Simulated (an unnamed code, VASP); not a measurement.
**SnS in VASP and in the unnamed code**

Contents of INCAR:

```
SYSTEM = SnS
  PREC = Accurate
  ENCUT = 600
  EDIFF = 1E-6
  ISMEAR = -1
  SIGMA = 0.05
  LREAL = .FALSE.
  LASPH = .TRUE.
  NELM = 80
  ALGO = Normal
  ISIF = 3
  LWAVE = .FALSE.
  LCHARG = .FALSE.
  GGA = PS
  IBRION = 2
  NSW = 40
  EDIFFG = -0.005
  PSTRESS = 0
```

KPOINTS

```
Automatic mesh
0
G
  7 7 7
  0 0 0
```

The input POSCAR:

```
SnS
1.0
    3.6631762100      0.0000000000      0.0000000000
    0.0000000000      3.6631762100      0.0000000000
    0.0000000000      0.0000000000      3.6631762100
Sn S
1 1
Direct
    0.0000000000      0.0000000000      0.0000000000
    0.5000000000      0.5000000000      0.5000000000
```

The input input.yaml:

```yaml
crystal:
  lattice:
    - [3.66317621, 0.0, 0.0]
    - [0.0, 3.66317621, 0.0]
    - [0.0, 0.0, 3.66317621]
  atoms:
    - { symbol: Sn, position: [0.0, 0.0, 0.0] }
    - { symbol: S, position: [0.5, 0.5, 0.5] }
hamiltonian:
  xc: pbesol
  pseudopotentials: { kind: paw }
kpoints:
  mp_grid: { grid: [7, 7, 7] }
scf:
  occupations: { method: fermi_dirac, width: 0.05 }
output:
  forces: true
  stress: true
  eigenvalues: true
relax:
  f_tol: 0.01
  max_steps: 40
  cell: { stress_tol: 0.05 }
```

The cell was built by a generator and needn't be a form met in nature.

Alike in both runs: task relaxation of cell and atoms; functional PBEsol; k mesh 7 × 7 × 7; occupations fermi-dirac, width 0.05 eV; no spin polarisation.

|  | VASP | unnamed code |
| --- | --- | --- |
| version | VASP 6.6.1 | unnamed code |
| potentials or method | VASP PAW PBE potentials, release 64 (Sn_d, S) | unnamed-code PAW |
| plane-wave cutoff (eV) | 600 | 420 |
| valence electrons in the cell | 20 | 20 |

The unnamed code gave:

```
gap on the k mesh at the Fermi level, each at its own relaxed structure (eV) : none
relaxed volume (Å³/atom)                                                     : 21.22
relaxed cell length with the largest relative difference (Å)                 : 3.488
energy change over the relaxation (meV/atom)                                 : -89
```

Estimate VASP's values.

gap on the k mesh at the Fermi level, each at its own relaxed structure (eV): none; relaxed volume (Å³/atom): 21.24; relaxed cell length with the largest relative difference (Å): 3.489; energy change over the relaxation (meV/atom): -88.

A gap of «none» marks a metal or a gap that the smearing closes.

Caveats: the PAW data sets were made with another functional, which shifts forces and pressure a little (VASP); the plane-wave basis is chosen anew once the cell has moved, so the energies of steps on either side of that aren't comparable (unnamed code); the PAW data sets come from PBE, with cores solved anew for the run's functional, which leaves a small shift of forces and pressure (unnamed code).

Time and hardware:

|  | VASP | unnamed code |
| --- | --- | --- |
| wall time | not given | 2.4 s |
| run on | 1 core | 2 threads |
| processor | Intel Xeon 6975P-C (Granite Rapids) | Arm Neoverse V2 |
| launch command | `mpirun -np 1 vasp_std > vasp.out` | `dft run input.yaml --threads 2 --pin off --max-ram 5632MiB --backend cpu --events-out ev --progress --plain --runs-dir out` |

Each run was timed once on a shared host, so it is rough. The unnamed code's time covers its whole relaxation, of 4 steps. The unnamed code was a development build. These times show the scale of the cost.
